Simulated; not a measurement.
Structures of ScOs$_{3}$: which is lowest?

Plane-wave DFT with scalar-relativistic PAW potentials, cutoff 420 eV, Γ-centred meshes chosen by cell and gap, Gaussian smearing with energies taken to zero width. Every cell was relaxed (cell and atoms) in a run of its own, within the symmetry of its start. Functional: PBE.

Relaxed structures (starts from databases or built by putting these elements on another compound's sites):
A. I4/mmm, 4 atoms in the computed cell, a = 3.922 Å, c = 8.018 Å; sites (symmetry × multiplicity) Sc 4/mmm × 2, Os -4m2 × 4 + 4/mmm × 2; start: built
B. Pm-3n, 8 atoms in the computed cell, a = 5.021 Å; sites (symmetry × multiplicity) Sc m-3. × 2, Os -4m.2 × 6; start: built

**Question.** Rank them by energy. Could pressure change the order?

**Answer.**
| structure | group | E − E(lowest) (meV/atom) | V (Å³/atom) | gap on mesh (eV) |
| --- | --- | --- | --- | --- |
| A | I4/mmm | 0.0 | 15.42 | 0.00 |
| B | Pm-3n | 269 | 15.83 | 0.00 |

A is lowest, 269 meV/atom under B. The lowest is also the densest of these, so pressure wouldn't bring one of the others in at first order. Other structures may lie lower than all of these, and vibrations aren't counted.

Spin-orbit coupling is left out, which matters for the bands of heavy elements.

Of two timed runs behind this (PBE cell relaxation; inputs of 4 to 8 atoms), the shorter took 54 s of wall time and the longer 92 s, on one thread of Intel Xeon 6975P-C (Granite Rapids). Launch command: `dft run input.yaml --threads 1 --pin off --max-ram 2560MiB --backend cpu --events-out ev --progress --plain --runs-dir out`. The hosts were shared, so the times are rough. The program was a development build.
